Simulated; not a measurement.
Elements on the sites of an ideal diamond lattice, at a guessed lattice constant:

```xyz
20
Lattice="2.7741 2.7741 5.5481 -2.7741 -2.7741 5.5481 8.3222 -5.5481 2.7741" Properties=species:S:1:pos:R:3 pbc="T T T"
Si    5.5481   -2.7741    2.7741
Si    5.5481   -5.5481    5.5481
Si    2.7741    0.0000    2.7741
Si    5.5481    0.0000    5.5481
Si    5.5481   -2.7741    8.3222
Si    0.0000    0.0000    5.5481
Si    4.1611   -4.1611    9.7092
Si    6.9351   -4.1611    6.9351
Si    6.9351   -4.1611   12.4832
Si    4.1611   -1.3870    6.9351
Ge    8.3222   -2.7741    5.5481
Ge    0.0000    0.0000    0.0000
Ge    2.7741   -2.7741    5.5481
Ge    2.7741    0.0000    8.3222
Ge   -1.3870   -1.3870    6.9351
Ge    1.3870   -1.3870    9.7092
Ge    1.3870   -4.1611    6.9351
Ge    4.1611   -4.1611    4.1611
Ge    1.3870    1.3870    6.9351
Ge    1.3870   -1.3870    4.1611
```

Cell and atoms were relaxed without symmetry on coarser meshes and computed once more. Computed with an electronic-structure code, DFT PBE, scalar-relativistic, plane waves, PAW.

Plane waves to 420 eV, a k mesh through Γ of 6×5×4 on the computed 20-atom cell and Gaussian smearing (0.02 eV); no spin polarisation.

The relaxation ran on 2×2×2 (shifted) and then 3×3×2 k points with a smearing of 0.1 eV, from sites shaken by 0.02 Å.

Question: What does the relaxation give?

Answer: A volume of 21.96 Å³/atom and a gap on the mesh of 0.61 eV. It lies 0.01 eV/atom above the elements' standard states (static lattices, no corrections for gases). The atoms leave their sites by 0.05 Å (root mean square) and 0.08 Å at most, and the cell stretches by up to 0.2 % at fixed volume.

```xyz
20
Lattice="2.8031 2.8045 5.5938 -2.8055 -2.8050 5.5952 8.3982 -5.5955 2.7957" Properties=species:S:1:pos:R:3 pbc="T T T"
Si    2.8314   -5.6012    8.3964
Si    5.5842   -5.5975    5.6343
Si   -0.0038   -2.8114    8.3712
Si    5.6161   -0.0587    5.5867
Si    5.5828   -2.8295    8.3810
Si    8.3450   -5.5499    8.3620
Si    4.1772   -4.1857    9.7596
Si    6.9484   -4.2015    7.0020
Si    6.9828   -4.1412   12.5824
Si    4.2714   -1.4266    6.9846
Ge    8.3585   -2.7582    5.6201
Ge    8.3676   -5.5736   13.9553
Ge    2.8186   -2.7833    5.6039
Ge    2.8354   -0.0367    8.3557
Ge   -1.3816   -1.3812    6.9914
Ge    1.4073   -1.4623    9.7865
Ge    1.3840   -4.2454    7.0003
Ge    4.2261   -4.2309    4.1643
Ge    9.7462   -4.1921    9.7872
Ge    1.3812   -1.3406    4.1909
```

An odd mesh misses points on the zone edge, so a gap read on it can be too wide.

Cost: 2 runs of about 4.5 core-minutes in all (earlier runs that led there not counted), on Intel Xeon 6975P-C (Granite Rapids) (shared hosts).